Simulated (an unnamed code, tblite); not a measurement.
LaSb: GFN1-xTB, run from Python

These are simulated results from tblite 0.8.0, not measurements. The cell was built from a prototype and was relaxed with r2SCAN in plane waves (unnamed code). Not every such cell is a known phase. All runs are without spin polarisation.

The symmetry is P6_3mc (No. 186, hexagonal); a = 5.488 Å, c = 12.721 Å in the conventional setting, 41.47 Å³ an atom. La has 5 Sb at 3.13–3.23 Å; La has 4 Sb at 3.17–3.38 Å; Sb has 5 La at 3.13–3.23 Å; Sb has 4 La at 3.17–3.38 Å.

tblite solves periodic systems at the zone centre alone, so the script builds a cluster of 2×2×1 conventional cells (32 atoms), which folds in a coarse mesh of k points.

run.py reads:

```python
import json
from ase import Atoms
from ase.build import make_supercell
from ase.units import Bohr, GPa, Hartree
from tblite.interface import Calculator

atoms = Atoms(['La', 'La', 'La', 'La', 'Sb', 'Sb', 'Sb', 'Sb'],
              cell=[[5.48790568, 0.0, 0.0], [-2.74395284, 4.75266573, 0.0], [0.0, 0.0, 12.72080149]],
              scaled_positions=[[0.0, 0.0, -0.03322988], [0.333333333, 0.666666667, 0.210779617], [0.0, 0.0, 0.46677012], [0.666666667, 0.333333333, 0.710779617], [0.0, 0.0, 0.220948713], [0.333333333, 0.666666667, 0.47650155], [0.0, 0.0, 0.720948713], [0.666666667, 0.333333333, 0.97650155]],
              pbc=True)
cluster = make_supercell(atoms, [[2, 0, 0], [0, 2, 0], [0, 0, 1]])
calc = Calculator('GFN1-xTB', cluster.numbers, cluster.positions / Bohr, lattice=cluster.cell[:] / Bohr, periodic=cluster.pbc)
calc.set('temperature', 0.02 / Hartree)
calc.set('max-iter', 150)
res = calc.singlepoint()
levels = res.get('orbital-energies') * Hartree
nv = round(res.get('orbital-occupations').sum() / 2)
cells = len(cluster) // len(atoms)
out = {'energy_per_cell': res.get('energy') * Hartree / cells, 'homo': levels[nv - 1], 'lumo': levels[nv],
       'stress': (-res.get('virial') * Hartree / cluster.get_volume() / GPa).tolist(), 'charges': res.get('charges')[:len(atoms)].tolist(), 'electrons': 2 * nv / cells}
json.dump(out, open('results.json', 'w'))
for key, value in out.items():
    print(key, value)
```

Command: `python run.py`.

Output:

```
------------------------------------------------------------
  cycle        total energy    energy error   density error
------------------------------------------------------------
      1     -44.28983845661  -4.4030803E+01   1.1040762E+00
      2     -267.1774874368  -2.2288765E+02   3.0926390E+00
      3     -176.8655236675   9.0311964E+01   2.3695721E+00
      4     -50.67905127766   1.2618647E+02   7.6505109E-01
      5     -49.17601155919   1.5030397E+00   6.5059593E-01
      6     -50.77723364750  -1.6012221E+00   5.5734286E-01
      7     -51.47366112689  -6.9642748E-01   5.1236049E-01
      8     -52.09279257324  -6.1913145E-01   4.5507888E-01
      9     -54.10315688944  -2.0103643E+00   4.4686890E-01
     10     -54.37186961920  -2.6871273E-01   5.2067189E-01
     11     -85.05177288689  -3.0679903E+01   1.0027568E+00
     12     -85.48172720012  -4.2995431E-01   1.0492249E+00
     13     -72.38919433179   1.3092533E+01   9.9318063E-01
     14     -69.28387247159   3.1053219E+00   8.4061827E-01
     15     -56.43449569923   1.2849377E+01   6.3359144E-01
     16     -60.77571622724  -4.3412205E+00   7.0255292E-01
     17     -55.01497340037   5.7607428E+00   4.6448078E-01
     18     -53.81211720256   1.2028562E+00   3.7360892E-01
     19     -53.87793517312  -6.5817971E-02   3.9423100E-01
     20     -54.28190977061  -4.0397460E-01   4.4475103E-01
     21     -54.47660087547  -1.9469110E-01   5.5884712E-01
     22     -54.25515962096   2.2144125E-01   4.0266827E-01
     23     -54.19978905329   5.5370568E-02   2.6607178E-01
     24     -54.31356604368  -1.1377699E-01   8.8310241E-02
     25     -54.33998065925  -2.6414616E-02   9.0844805E-02
     26     -54.32349721477   1.6483444E-02   9.8882554E-02
     27     -54.32548418793  -1.9869732E-03   7.6285563E-02
     28     -54.31601169259   9.4724953E-03   9.3384346E-02
     29     -54.26237632599   5.3635367E-02   1.8891858E-01
     30     -54.24991678412   1.2459542E-02   1.9929119E-01
     31     -54.28408073820  -3.4163954E-02   1.5739425E-01
     32     -54.28925439743  -5.1736592E-03   1.4662904E-01
     33     -54.25431388132   3.4940516E-02   1.7947136E-01
     34     -54.26297799418  -8.6641129E-03   1.7741966E-01
     35     -54.26348458924  -5.0659506E-04   1.7699285E-01
     36     -54.29272971265  -2.9245123E-02   1.5254088E-01
     37     -54.17990005743   1.1282966E-01   1.7035743E-01
     38     -54.20866051052  -2.8760453E-02   1.4174305E-01
     39     -54.24873457606  -4.0074066E-02   1.3079417E-01
     40     -54.29730449046  -4.8569914E-02   1.0343076E-01
     41     -54.33251912302  -3.5214633E-02   8.7660497E-02
     42     -54.34202255397  -9.5034310E-03   7.3816329E-02
     43     -54.34690242102  -4.8798670E-03   5.8470996E-02
     44     -54.36476322502  -1.7860804E-02   3.4870000E-02
     45     -54.36844361423  -3.6803892E-03   2.6353269E-02
     46     -54.37032564001  -1.8820258E-03   1.9352427E-02
     47     -54.37139282080  -1.0671808E-03   1.3781087E-02
     48     -54.37144168874  -4.8867944E-05   1.3089265E-02
     49     -54.37190841363  -4.6672489E-04   1.0868155E-02
     50     -54.37205678022  -1.4836659E-04   9.6392149E-03
     51     -54.37244859942  -3.9181920E-04   6.1911282E-03
     52     -54.37256149289  -1.1289348E-04   4.8476734E-03
     53     -54.37260400812  -4.2515230E-05   4.2071185E-03
     54     -54.37265897317  -5.4965045E-05   3.1204592E-03
     55     -54.37268515953  -2.6186363E-05   2.2665172E-03
     56     -54.37270817477  -2.3015242E-05   1.1101390E-03
     57     -54.37271187962  -3.7048494E-06   7.5090044E-04
     58     -54.37271431833  -2.4387101E-06   3.5116950E-04
     59     -54.37271457404  -2.5570739E-07   2.7716027E-04
     60     -54.37271477215  -1.9810605E-07   2.0152958E-04
     61     -54.37271483133  -5.9182305E-08   1.7103599E-04
     62     -54.37271491422  -8.2895710E-08   1.2352991E-04
     63     -54.37271492378  -9.5509165E-09   1.1219147E-04
     64     -54.37271494727  -2.3492063E-08   8.5950034E-05
     65     -54.37271496465  -1.7379911E-08   7.2144594E-05
     66     -54.37271498927  -2.4621038E-08   3.9260637E-05
     67     -54.37271499370  -4.4341917E-09   2.8680762E-05
     68     -54.37271499749  -3.7886849E-09   1.4873543E-05
------------------------------------------------------------

energy_per_cell -369.88923424741193
homo -6.88022452213187
lumo -6.874416891037836
stress [[-6.664300291461478, -1.0603075777986869e-05, -2.3012836663802194e-07], [-1.0603075777670853e-05, -6.664312532388889, -5.713880359219864e-07], [-2.3012836668516623e-07, -5.713880359171765e-07, -14.652500131669544]]
charges [0.15761290556455987, 0.15170294926154204, 0.15757724282906294, 0.151717538871468, -0.1667095449436326, -0.14261698954166396, -0.16670509070119327, -0.1426206804011515]
electrons 32.0
```

The cycle table is in hartree for the whole cluster, and the lines after it are in eV (the energy for one cell). The printed stress is in GPa and positive in compression, and the pressure is its mean diagonal.

GFN1-xTB gives a level spacing of 0.01 eV, too small to call a gap. On the same cell, plane-wave PBE (unnamed code, 6×6×2 k points and the special points) gives a gap of 0.20 eV and r2SCAN a gap of 0.41 eV; on shared hosts these took about 45 and 90 core-seconds on the 8-atom cell. Spin-orbit coupling, left out in all these runs, can cut or reorder the gap by tenths of an eV, up to about 1 eV with Pb or Bi.

The same script was run on cells scaled at fixed shape and fractional coordinates:

```csv
volume (Å³/atom),energy (meV/atom),"pressure (GPa, positive in compression)",gap (eV)
36.50,-317.1,-11.34,0.01
38.98,-150.8,-10.14,0.00
41.47,0.0,-9.33,0.01
43.96,140.5,-8.82,0.01
46.45,274.3,-8.45,0.01
```

The minimum lies beyond the smallest of these volumes.

xTB was fitted mostly to molecules, and a small cluster samples few k points, so gaps, pressures and kinks along a curve can be far from a solid's.

Spin-orbit coupling is left out, which matters wherever the heavy atoms make up the band edges.
